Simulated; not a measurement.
# Twisted silicene bilayer, 87.80° (52 atoms): taking the cell apart

How much energy holds the two parts of twisted silicene bilayer, 87.80° (52 atoms) together, and how does it fall off with distance?

Main program and level: unnamed code; Kohn-Sham DFT, revPBE+D3(BJ), PAW (set soft_2), plane waves.

### Step 1. Set-up

The cell holds 52 atoms: 52 Si. Cell: a = 13.917 Å, b = 13.917 Å, c = 18.140 Å, α = 90.0°, β = 90.0°, γ = 120.0°. It derives from Si (silicene). Silicene (a = 3.86 Å) under silicene (a = 3.86 Å), bilayer, commensurate cell of 13 unit cells a layer, twist 87.80 deg; facing planes 3.26 Å apart; 14 Å of vacuum; layers as built, displaced by a Gaussian of 0.01 Å. Regions: layer 1, 26 atoms (26 Si); layer 2, 26 atoms (26 Si). Vacuum lies along c.

### Step 2. Single point at the start

The forces at the start show how far the geometry lies from a minimum of this functional.

File input.yaml:

```yaml
crystal:
  lattice:
    - [13.9174, 0.0, 0.0]
    - [-6.9587, 12.05282, 0.0]
    - [0.0, 0.0, 18.14]
  atoms:
    - { symbol: Si, position: [0.12769, 0.1785, 0.40975] }
    - { symbol: Si, position: [0.17861, 0.05032, 0.38662] }
    - { symbol: Si, position: [0.2054, 0.48788, 0.40989] }
    - { symbol: Si, position: [0.25591, 0.35772, 0.385] }
    - { symbol: Si, position: [0.28195, 0.79325, 0.41056] }
    - { symbol: Si, position: [0.33273, 0.66615, 0.38513] }
    - { symbol: Si, position: [0.35922, 0.10249, 0.40931] }
    - { symbol: Si, position: [0.40921, 0.97458, 0.38654] }
    - { symbol: Si, position: [0.43669, 0.41053, 0.41062] }
    - { symbol: Si, position: [0.48667, 0.28359, 0.38585] }
    - { symbol: Si, position: [0.5132, 0.71753, 0.4106] }
    - { symbol: Si, position: [0.5643, 0.58899, 0.38673] }
    - { symbol: Si, position: [0.59105, 0.02664, 0.40987] }
    - { symbol: Si, position: [0.64048, 0.89676, 0.38731] }
    - { symbol: Si, position: [0.66767, 0.33449, 0.41003] }
    - { symbol: Si, position: [0.71787, 0.20521, 0.38665] }
    - { symbol: Si, position: [0.74502, 0.64089, 0.41043] }
    - { symbol: Si, position: [0.79461, 0.51244, 0.3865] }
    - { symbol: Si, position: [0.82084, 0.94955, 0.41016] }
    - { symbol: Si, position: [0.8736, 0.82188, 0.38622] }
    - { symbol: Si, position: [0.89785, 0.25696, 0.41033] }
    - { symbol: Si, position: [0.94869, 0.12798, 0.38632] }
    - { symbol: Si, position: [0.97468, 0.56452, 0.41055] }
    - { symbol: Si, position: [0.02421, 0.4347, 0.3853] }
    - { symbol: Si, position: [0.05127, 0.87173, 0.41117] }
    - { symbol: Si, position: [0.10297, 0.7441, 0.38569] }
    - { symbol: Si, position: [0.87139, 0.68208, 0.61435] }
    - { symbol: Si, position: [0.8209, 0.50453, 0.59031] }
    - { symbol: Si, position: [0.94934, 0.45161, 0.61432] }
    - { symbol: Si, position: [0.8978, 0.27307, 0.59018] }
    - { symbol: Si, position: [0.17941, 0.7591, 0.61487] }
    - { symbol: Si, position: [0.12731, 0.57969, 0.58981] }
    - { symbol: Si, position: [0.79464, 0.91408, 0.61517] }
    - { symbol: Si, position: [0.74273, 0.73267, 0.58998] }
    - { symbol: Si, position: [0.02531, 0.22166, 0.61406] }
    - { symbol: Si, position: [0.97353, 0.04106, 0.59003] }
    - { symbol: Si, position: [0.25492, 0.52849, 0.61389] }
    - { symbol: Si, position: [0.20509, 0.34947, 0.59003] }
    - { symbol: Si, position: [0.48481, 0.83551, 0.61383] }
    - { symbol: Si, position: [0.4351, 0.65656, 0.59005] }
    - { symbol: Si, position: [0.1021, 0.99101, 0.61288] }
    - { symbol: Si, position: [0.05095, 0.81138, 0.58951] }
    - { symbol: Si, position: [0.3307, 0.29704, 0.6138] }
    - { symbol: Si, position: [0.28213, 0.11966, 0.58973] }
    - { symbol: Si, position: [0.56577, 0.60719, 0.61425] }
    - { symbol: Si, position: [0.51219, 0.42604, 0.58972] }
    - { symbol: Si, position: [0.41092, 0.06679, 0.61355] }
    - { symbol: Si, position: [0.35826, 0.88716, 0.59042] }
    - { symbol: Si, position: [0.6411, 0.37476, 0.61366] }
    - { symbol: Si, position: [0.59128, 0.19597, 0.59017] }
    - { symbol: Si, position: [0.7157, 0.14301, 0.61486] }
    - { symbol: Si, position: [0.66621, 0.96478, 0.58937] }
kpoints:
  mp_grid: { grid: [3, 3, 1] }
hamiltonian:
  xc: revpbe
  dispersion: d3bj
scf:
  occupations: { method: fermi_dirac, width: 0.025 }
output:
  forces: true
```

Run with:

```sh
$ dft run input.yaml --threads 8 --pin off --max-ram 15872MiB --backend cpu --events-out ev --progress --plain --runs-dir out
```

Numbers of over 12 decimals in the logs are rounded to 6 here.

What it wrote:

```text
[...]
Pseudopotentials: kind: paw
Pseudopotential: Si, paw, valence charge 4, recommended cutoff 420 eV (normal), Si.paw
[... 5 lines on functional and potentials left out ...]
Crystal: 52 atoms, lattice volume = 3042.875 Å³
Basis set: ecut = 420 eV, 59527 PW (Γ), exchange–correlation on 192×192×250 points (8 copies of the dense FFT grid, shifted against one another)
Bands: 156, of which v1, the nominal top of the filled ones, is band 104 counted from 1 (103 counted from 0)
Symmetry: 1 space group operations
Space group: P1 (ITA 1), of the structure as read, at distance tolerance 1.4e-4 Å
k-points: 5 of 9 (time reversal used)
[... 4 lines on functional and potentials left out ...]
Initial density: superposition of atomic densities (neutral atoms: chi_scale 0, normalization atom), corrected by the library's trained network
Initial wavefunctions: pseudopotential atomic-orbital guess
[...]
SCF iter   1: F=—  HF=-33174.892925 eV  |F-HF|=—  |Δ(HF+E_count)|=         —  Δρ=1.81e-3  dr2=2.08e-1  ethr=1.77e-3  ⟨swp⟩=7.6  Hψ=4201  notcnv=0  defer=119
preconditioner: auto → LDOS  [metal: Δε(μ)=0.008 eV  Ē_g=7.078 eV  σ=0.025 eV  W_gap=0.08  n_scr=286 (ndim 8)  ℏωp=9.7 eV  f_vac=0.528  D(μ)=17.69/eV (n_scr^D=52)  β→1.0]
[...]
SCF iter  10: F=—  HF=-33174.900818 eV  |F-HF|=—  |Δ(HF+E_count)|=   2.05e-7  Δρ=1.44e-6  dr2=2.15e-7  ethr=5.08e-10  ⟨swp⟩=2.0  Hψ=837  notcnv=0  defer=212
SCF iter  11: F=-33174.900818 eV  HF=-33174.900818 eV  |F-HF|=2.59e-8  |Δ(HF+E_count)|=   5.97e-8  Δρ=7.54e-7  dr2=6.29e-8  ethr=4.81e-11  ⟨swp⟩=4.0  Hψ=2364  notcnv=0
SCF 1 converged in 11 iterations: F = -33174.900818 eV  dr2 = 6.29e-8
[...]
SCF converged after 11 iterations
Free energy (F): -33174.900818 eV
Harris-Foulkes:  -33174.900818 eV  (|F-HF|=2.59e-8)
Internal energy: -33174.867160 eV  (E = F + TS)
E sigma→0 (E₀):  -33174.883989 eV
Entropy (-TS):   -0.033658 eV (-0.647 meV/atom)
Fermi energy:    -0.829429 eV
--- Per-component energies (eV) ---
[...]
Σ components = -33174.900818   (vs F -33174.900818, Δ=0.00e0)
--- Forces (eV/Å), atoms counted from 1 ---
  atom   1  Si     0.06295306     0.02176215     0.39736148
  atom   2  Si     0.07995359     0.21027276    -0.07210553
  atom   3  Si    -0.25601375    -0.37283086     0.37934119
  atom   4  Si     0.06309481     0.16478461     0.05105029
[...]
atom  52  Si    -0.28330796    -0.06771932    -0.38878658
  max |Σ_I F_I| component: 1.63e-5 eV/Å
```

It took 15 s on 8 threads of AMD EPYC 9R45, shared host; peak memory 9.2 GiB.

The r.m.s. force at the start is 0.28 eV/Å.

### Step 3. Relaxation

With the cell held, the atoms are moved downhill towards a nearby minimum.

File input.yaml:

```yaml
crystal:
  lattice:
    - [13.9174, 0.0, 0.0]
    - [-6.9587, 12.05282, 0.0]
    - [0.0, 0.0, 18.14]
  atoms:
    [... the 52 atom lines of step 2 ...]
kpoints:
  mp_grid: { grid: [3, 3, 1] }
hamiltonian:
  xc: revpbe
  dispersion: d3bj
scf:
  occupations: { method: fermi_dirac, width: 0.025 }
output:
  forces: true
relax:
  f_tol: 0.05
  max_steps: 120
```

What it wrote:

```text
[...]
Crystal: 52 atoms, lattice volume = 3042.875 Å³
Basis set: ecut = 420 eV, 59527 PW (Γ), exchange–correlation on 192×192×250 points (8 copies of the dense FFT grid, shifted against one another)
Bands: 156, of which v1, the nominal top of the filled ones, is band 104 counted from 1 (103 counted from 0)
Symmetry: 1 space group operations
[...]
k-points: 5 of 9 (time reversal used)
[...]
SCF iter   1: F=—  HF=-33174.892925 eV  |F-HF|=—  |Δ(HF+E_count)|=         —  Δρ=1.81e-3  dr2=2.08e-1  ethr=1.77e-3  ⟨swp⟩=7.6  Hψ=4201  notcnv=0  defer=119
[...]
SCF iter   7: F=-33174.900800 eV  HF=-33174.900820 eV  |F-HF|=1.99e-5  |Δ(HF+E_count)|=   1.89e-6  Δρ=1.33e-5  dr2=2.63e-5  ethr=3.00e-8  ⟨swp⟩=4.0  Hψ=2306  notcnv=0
SCF 1 converged in 7 iterations: F = -33174.900800 eV  dr2 = 2.63e-5
[...]
relax step   1: F+E_penalty+E_count = -33174.90080041 eV  Δ(F+E_penalty+E_count) = +0.000e0 eV  max|allowed force component| = 7.393e-1 eV/Å  Δτ_max = 0.0000 Å  (7 SCF iters, dr2 threshold 6.25e-5 eV, accepted)
[... from here on, the SCF cycles and remarks between the steps are left out ...]
relax step   2: F+E_penalty+E_count = -33176.94775897 eV  Δ(F+E_penalty+E_count) = -2.047e0 eV  max|allowed force component| = 5.511e-1 eV/Å  Δτ_max = 0.1941 Å  (7 SCF iters, dr2 threshold 3.42e-5 eV, accepted)
relax step   3: F+E_penalty+E_count = -33178.04221589 eV  Δ(F+E_penalty+E_count) = -1.094e0 eV  max|allowed force component| = 3.370e-1 eV/Å  Δτ_max = 0.1957 Å  (7 SCF iters, dr2 threshold 1.90e-5 eV, accepted)
relax step   4: F+E_penalty+E_count = -33178.45852437 eV  Δ(F+E_penalty+E_count) = -4.163e-1 eV  max|allowed force component| = 2.412e-1 eV/Å  Δτ_max = 0.2000 Å  (6 SCF iters, dr2 threshold 4.25e-5 eV, accepted)
relax step   5: F+E_penalty+E_count = -33178.68042116 eV  Δ(F+E_penalty+E_count) = -2.219e-1 eV  max|allowed force component| = 2.276e-1 eV/Å  Δτ_max = 0.1944 Å  (6 SCF iters, dr2 threshold 2.18e-5 eV, accepted)
relax step   6: F+E_penalty+E_count = -33178.82947609 eV  Δ(F+E_penalty+E_count) = -1.491e-1 eV  max|allowed force component| = 3.735e-1 eV/Å  Δτ_max = 0.1947 Å  (6 SCF iters, dr2 threshold 2.65e-5 eV, accepted)
relax step   7: F+E_penalty+E_count = -33178.82224795 eV  Δ(F+E_penalty+E_count) = +7.228e-3 eV  max|allowed force component| = 5.722e-1 eV/Å  Δτ_max = 0.1986 Å  (6 SCF iters, dr2 threshold 1.00e-4 eV, rejected (line search))
relax step   8: F+E_penalty+E_count = -33179.00206232 eV  Δ(F+E_penalty+E_count) = -1.726e-1 eV  max|allowed force component| = 5.696e-1 eV/Å  Δτ_max = 0.0972 Å  (8 SCF iters, accepted)
relax step   9: F+E_penalty+E_count = -33179.12208272 eV  Δ(F+E_penalty+E_count) = -1.200e-1 eV  max|allowed force component| = 6.204e-1 eV/Å  Δτ_max = 0.1000 Å  (5 SCF iters, dr2 threshold 1.00e-4 eV, accepted)
relax step  10: F+E_penalty+E_count = -33179.19481213 eV  Δ(F+E_penalty+E_count) = -7.273e-2 eV  max|allowed force component| = 1.646e-1 eV/Å  Δτ_max = 0.0793 Å  (6 SCF iters, dr2 threshold 1.00e-4 eV, accepted)
relax step  11: F+E_penalty+E_count = -33178.86805585 eV  Δ(F+E_penalty+E_count) = +3.268e-1 eV  max|allowed force component| = 1.205e0 eV/Å  Δτ_max = 0.1776 Å  (12 SCF iters, rejected (line search))
relax step  12: F+E_penalty+E_count = -33179.23285671 eV  Δ(F+E_penalty+E_count) = -3.804e-2 eV  max|allowed force component| = 1.385e-1 eV/Å  Δτ_max = 0.0535 Å  (12 SCF iters, accepted)
relax step  13: F+E_penalty+E_count = -33179.20955401 eV  Δ(F+E_penalty+E_count) = +2.330e-2 eV  max|allowed force component| = 1.937e-1 eV/Å  Δτ_max = 0.1000 Å  (11 SCF iters, rejected (line search))
relax step  14: F+E_penalty+E_count = -33179.24679815 eV  Δ(F+E_penalty+E_count) = -1.394e-2 eV  max|allowed force component| = 4.482e-2 eV/Å  Δτ_max = 0.0500 Å  (10 SCF iters, accepted)
dispersion: the relaxed geometry stands within reach of a switch of an atom's C6, across which e_disp changes (each atom's share, over what another start of this relaxation can change, on this fixed cell, each atom moved by 0.025 Å at the most, [...]
SCF converged after 10 iterations
Free energy (F): -33179.246798 eV
[...]
Internal energy: -33179.243705 eV  (E = F + TS)
E sigma→0 (E₀):  -33179.245252 eV
Entropy (-TS):   -0.003093 eV (-0.059 meV/atom)
Fermi energy:    -0.839326 eV
[...]
--- Forces (eV/Å), atoms counted from 1 ---
  atom   1  Si    -0.02748015     0.02446664    -0.00979619
  atom   2  Si    -0.00317694     0.00336273     0.00485922
  atom   3  Si    -0.00821619    -0.03684944    -0.02209274
  atom   4  Si     0.00717165     0.01512777    -0.01634045
  atom   5  Si     0.01630997    -0.03927463    -0.02172882
  atom   6  Si    -0.03126749     0.01325257    -0.01388329
  atom   7  Si     0.00683187     0.01987985    -0.02030520
  atom   8  Si     0.00132710     0.00164795    -0.01341712
  atom   9  Si    -0.00603666    -0.00667291     0.03998936
  atom  10  Si     0.00772477    -0.00568391    -0.02850526
  atom  11  Si     0.00953501    -0.00606140     0.02824122
  atom  12  Si     0.00859911     0.01141390    -0.00946223
  atom  13  Si     0.01904669     0.01218609    -0.01985140
  atom  14  Si    -0.01628120    -0.01483851    -0.00012026
[...]
atom  51  Si    -0.02742282    -0.02396023    -0.00240152
  atom  52  Si     0.01571336     0.00346433     0.00926847
  max |Σ_I F_I| component: 1.16e-4 eV/Å
--- Relaxed structure (14 steps of the walk, 11 accepted, 0 SCFs on fresh bases) ---
  F+E_penalty+E_count = -33179.24679815 eV   max|allowed force component| = 4.482e-2 eV/Å
  atoms:
    - { symbol: Si, position: [0.117602, 0.190031, 0.421562] }
    - { symbol: Si, position: [0.174491, 0.059313, 0.419107] }
    - { symbol: Si, position: [0.203364, 0.506148, 0.428659] }
    - { symbol: Si, position: [0.257118, 0.370139, 0.413062] }
[...]
- { symbol: Si, position: [0.655207, 0.958873, 0.572663] }
```

Run time: 2.4 min. Hardware: 8 threads; peak memory 9.2 GiB.

The program notes that the dispersion model switches parameters near this geometry. Further notices: relaxed geometry near dispersion switch.

The relaxation converged after 14 steps, 4.35 eV below its start, with a largest force component of 0.045 eV/Å.

(Continued in part 2 of 3.)

[Logs are printed without paths, hosts, clocks, repeated set-up lines and the standing remarks that a program may print on its own settings, such as how far it seeks lower states.]

[Hosts, paths, dates, database ids (printed as entryN), source tags and the programs' standing remarks are cut or masked in the printed files.]
